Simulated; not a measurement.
All numbers below come from DFT PBE, scalar-relativistic, plane waves, PAW. All cells share a 420 eV cutoff and Γ-centred k meshes spaced about 0.3 Å⁻¹ or finer (0.25 for metals, 2π included). No spin polarisation in the final relaxations.

Temperature and zero-point effects are left out. All come from trial cells, and lower structures may exist.

Question: Order these relaxed structures of Cd3Cl2 by energy, lowest first, with the energy over the lowest of them.
A.

```xyz
10
Lattice="3.2444 -6.3365 0.0000 3.2444 6.3365 0.0000 0.0000 0.0000 6.4183" Properties=species:S:1:pos:R:3 pbc="T T T"
Cd    1.6222   -1.8222    4.8137
Cd    1.6222    1.8222    1.6046
Cd    4.8667    1.8222    1.6046
Cd    4.8667   -1.8222    4.8137
Cd    3.2444    0.0000    3.2091
Cd    0.0000    0.0000    0.0000
Cl    3.2444    2.3206    5.5872
Cl    3.2444    4.0159    2.3780
Cl    3.2444   -2.3206    0.8311
Cl    3.2444   -4.0159    4.0403
```

B.

```xyz
5
Lattice="3.2193 -3.1659 0.0000 3.2193 3.1659 0.0000 -0.7712 0.0000 7.4737" Properties=species:S:1:pos:R:3 pbc="T T T"
Cd    1.1111    0.0000    1.6466
Cd    4.5564    0.0000    5.8271
Cd    2.8337    0.0000    3.7369
Cl    4.9779    0.0000    1.0279
Cl    0.6896    0.0000    6.4458
```

C.

```xyz
10
Lattice="0.0000 5.4236 5.4236 5.4236 0.0000 5.4236 5.4236 5.4236 0.0000" Properties=species:S:1:pos:R:3 pbc="T T T"
Cd    0.5756    2.7118    2.7118
Cd    4.8480    2.7118    2.7118
Cd    2.7118    4.8480    2.7118
Cd    2.7118    0.5756    2.7118
Cd    2.7118    2.7118    4.8480
Cd    2.7118    2.7118    0.5756
Cl    9.4609    6.8098    6.8098
Cl    6.8098    9.4609    6.8098
Cl    6.8098    6.8098    9.4609
Cl    9.4609    9.4609    9.4609
```

D.

```xyz
10
Lattice="2.7361 1.5797 12.0119 -2.7361 1.5797 12.0119 0.0000 -3.1593 12.0119" Properties=species:S:1:pos:R:3 pbc="T T T"
Cd    0.6364    1.5797   21.0208
Cd    1.0498   -1.3410   21.0208
Cd   -1.6862   -0.2387   21.0208
Cd    1.6862    0.2387   15.0148
Cd   -1.0498    1.3410   15.0148
Cd   -0.6364   -1.5797   15.0148
Cl    0.0000    0.0000   28.8043
Cl    0.0000    0.0000   25.2492
Cl    0.0000    0.0000   10.7864
Cl    0.0000    0.0000    7.2314
```

Answer: D (0 meV/atom), B (18 meV/atom), C (32 meV/atom), A (57 meV/atom). Forms: D R-3c; B C2/m; C F-43m; A Cmce. Counting Cl atoms around Cd (those within 1.25 times the shortest such distance or 1.15 times the sum of covalent radii; a plus sign parts nearer from farther groups; the shortest distance is added where it is long for a bond; a slash parts the counts of unlike sites): D has Cd 2; B has Cd 2+2/2+4 from 3.5 Å; C has Cd 2; A has Cd 4/2+6 from 3.3 Å.

For metals, differences of a few meV/atom aren't resolved. No dispersion correction is applied, so the spacing and binding between layers, chains or molecules are poorly described (R-3c, C2/m), and this can change margins and order among such cells. With atoms moved at random, C2/m (by 29 meV/atom) fell into a lower structure; F-43m came back. Without a clear test, and held by symmetry: R-3c and Cmce. Some candidate types were left out of the draw beforehand, so a known form may be missing.

Cost: 8 of the runs behind this (inputs of 5 to 10 atoms; 1 unconverged or failed) lasted 73 s to 9.9 min of wall time each (median 2.5 min), on one thread of Arm Neoverse V1. Launch command: `dft run input.yaml --threads 1 --pin off --max-ram 2560MiB --backend cpu --events-out ev --progress --plain --runs-dir out`. The hosts were shared, so the times are rough. The program was a development build.
